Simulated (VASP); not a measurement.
# C: RPA energy, by functional

C, Fd-3m (no. 227), 2 atoms in the cell.

| Functional | RPA correlation energy, extrapolated (eV) | RPA correlation energy without the interpolated long-wave part (eV) | Correlation energy at the largest cutoff (eV) | Total energy with exact exchange and no correlation (eV) | Total energy in the RPA (eV) | Time (s) |
|---|---|---|---|---|---|---|
| PBE | -14.043 | -13.789 | -13.460 | -29.786 | -43.829 | 7.6 |
| PBEsol | -14.053 | -13.796 | -13.475 | -29.761 | -43.814 | 7.4 |
| r2SCAN | -13.503 | -13.256 | -12.942 | -29.915 | -43.418 | 9.3 |
| HSE06 | -13.160 | -12.927 | -12.594 | -29.973 | -43.133 | 12 |
| PBE0 | -12.954 | -12.727 | -12.392 | -29.972 | -42.926 | 9.2 |
| HF | -10.556 | -10.388 | -10.035 | -30.203 | -40.759 | 9.8 |

Limits: The cell's absolute correlation energy isn't converged; only differences at like settings carry meaning.

## Input of the first row

INCAR.step1:
```
ISMEAR = 0
SIGMA = 0.05
EDIFF = 1E-8
PREC = Accurate
LASPH = T
LREAL = F
LCHARG = F
ENCUT = 500
GGA = PE
LWAVE = T
ALGO = Normal
```

INCAR.step2:
```
ISMEAR = 0
SIGMA = 0.05
EDIFF = 1E-8
PREC = Accurate
LASPH = T
LREAL = F
LCHARG = F
ENCUT = 500
GGA = PE
ALGO = Eigenval
NELM = 1
LWAVE = F
PRECFOCK = Fast
LHFCALC = T
AEXX = 1.0
ALDAC = 0.0
AGGAC = 0.0
HFRCUT = -1
```

INCAR.step3:
```
ISMEAR = 0
SIGMA = 0.05
EDIFF = 1E-8
PREC = Accurate
LASPH = T
LREAL = F
LCHARG = F
ENCUT = 500
GGA = PE
ALGO = Exact
NELM = 1
NBANDS = 302
LWAVE = T
```

INCAR.step4:
```
ISMEAR = 0
SIGMA = 0.05
EDIFF = 1E-8
PREC = Accurate
LASPH = T
LREAL = F
LCHARG = F
ENCUT = 500
GGA = PE
ALGO = ACFDT
NOMEGA = 12
NBANDS = 304
LWAVE = F
PRECFOCK = Fast
ESF_SPLINES = T
```

KPOINTS:
```
k-points
0
Gamma
  3 3 3
```

POSCAR:
```
C
1.0
    0.0000000000      1.7833700000      1.7833700000
    1.7833700000      0.0000000000      1.7833700000
    1.7833700000      1.7833700000      0.0000000000
C
2
Direct
    0.7500000000      0.7500000000      0.7500000000
    0.5000000000      0.5000000000      0.5000000000
```

Commands (each step's output is kept before the next begins):
```
cat potpaw_PBE.64/C_GW/POTCAR > POTCAR
cp INCAR.step1 INCAR
mpirun -np 4 vasp_std > vasp.out
cp INCAR.step2 INCAR
mpirun -np 4 vasp_std > vasp.out
cp INCAR.step3 INCAR
mpirun -np 4 vasp_std > vasp.out
cp INCAR.step4 INCAR
mpirun -np 4 vasp_std > vasp.out
```

Changes of row 3 against the first:
```
(steps 1 and 3)
- GGA = PE
+ METAGGA = R2SCAN
+ LMIXTAU = True
```

VASP 6.6.1 took 7.6 s on 4 cores (Intel Xeon 6975P-C (Granite Rapids)), a shared host.
